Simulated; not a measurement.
# Equation of state of iridium, omega (AlB2-type)

The calculation used DFT, RPBE, plane waves (420 eV) with PAW, scalar-relativistic. (PAW data from PBE, frozen cores regenerated.)

The cell is scaled uniformly from the relaxed one, with fractional coordinates and shape fixed. Energies are extrapolated to zero smearing, pressures are those at the given smearing. Magnetic state: spin not included.

```
V (Å³/atom)  E − E₀ (meV/atom)  P (GPa)
     13.344              265.2    54.04
     13.951              106.5    31.51
     14.557               23.5    13.85
     15.164                0.0     0.00
     15.770               22.9   -10.82
     16.377               82.2   -19.23
     16.983              169.6   -25.73
```

(1) Fit a third-order Birch-Murnaghan equation.

Results:

(1) V₀ = 15.14 Å³/atom, B₀ = 307 GPa, B₀′ = 5.1.

Run times: 7 timed runs behind this (RPBE equation of state; inputs of 3 atoms) took 5.1 to 6.7 s of wall time each (median 5.8 s), on 2 threads (processor not recorded). The program was a development build.
